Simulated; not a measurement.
Relaxed sheet of LaBi:

```yaml
crystal:
  lattice:
    - [4.52964, 0.00000, 0.00000]
    - [0.00000, 4.52964, 0.00000]
    - [0.00000, 0.00000, 28.00000]
  periodic: [true, true, false]
  atoms:
    - { symbol: La, position: [0.00000, 0.00000, 0.50000] }
    - { symbol: Bi, position: [0.50000, 0.50000, 0.50000] }
```

Level of theory: DFT PBE+D3(BJ), scalar-relativistic, plane waves, PAW. Settings: cutoff 420 eV, Γ-centred mesh 10×10×1 on the computed 2-atom cell, Gaussian smearing of 0.10 eV; no spin polarisation. No periodic images along c.

Atoms relax at each strain; gaps are the least on the k mesh and, where one was run, the band path; stress is positive in compression; a small gap beside an unstrained semimetal counts as not resolved, since a crossing can lie between the k points. Unstrained, the gap is none (metal or semimetal) and the thickness 0.000 Å.

(1) How does it respond to biaxial strain?

Spin-orbit coupling is left out, which matters for the bands of heavy elements. Empty f levels come out too low without a Hubbard U and can form the conduction band's edge or flat bands above it. The sheet is a generated trial structure of the square type, which may not exist. A slab's gap narrower than the smearing isn't settled. Gaps are read on the k points sampled, so a band crossing between them can be missed.

Answers

(1) 
```json
{"strain (%)": "-4", "ΔE (meV/cell)": "170.0", "σxx (N/m)": "3.70", "σyy (N/m)": "3.70", "gap": "none (metal or semimetal)"}
{"strain (%)": "-2", "ΔE (meV/cell)": "39.7", "σxx (N/m)": "1.63", "σyy (N/m)": "1.63", "gap": "none (metal or semimetal)"}
{"strain (%)": "+2", "ΔE (meV/cell)": "33.6", "σxx (N/m)": "-1.26", "σyy (N/m)": "-1.26", "gap": "not resolved"}
{"strain (%)": "+4", "ΔE (meV/cell)": "126.9", "σxx (N/m)": "-2.25", "σyy (N/m)": "-2.25", "gap": "not resolved"}
{"strain (%)": "+7", "ΔE (meV/cell)": "355.4", "σxx (N/m)": "-3.32", "σyy (N/m)": "-3.32", "gap": "not resolved"}
```

The stresses at ±2 % give slopes of 72 (xx) and 72 N/m (yy), which are C11 + C12 and C22 + C12 of the sheet. The energy agrees: (ΔE₊ + ΔE₋)/(ε²·A) with A = 20.52 Å² is 143 N/m, against their sum of 145 N/m. Compression by 2 % costs more than stretching (40 against 34 meV), the usual anharmonicity of bonds.

Wall time of the runs with 2 atoms in the input, where recorded: PBE+D3(BJ) relaxation (5 runs), 3.1 to 4 s each; PBE+D3(BJ) cell relaxation, 4.1 s. They ran on 8 threads of Intel Xeon 6975P-C (Granite Rapids). Launch command: `dft run input.yaml --threads 8 --pin off --max-ram 14336MiB --backend cpu --events-out ev --progress --plain --runs-dir out`. Each time covers all that its run computed. The hosts were shared, so the times are rough. The program was a development build.
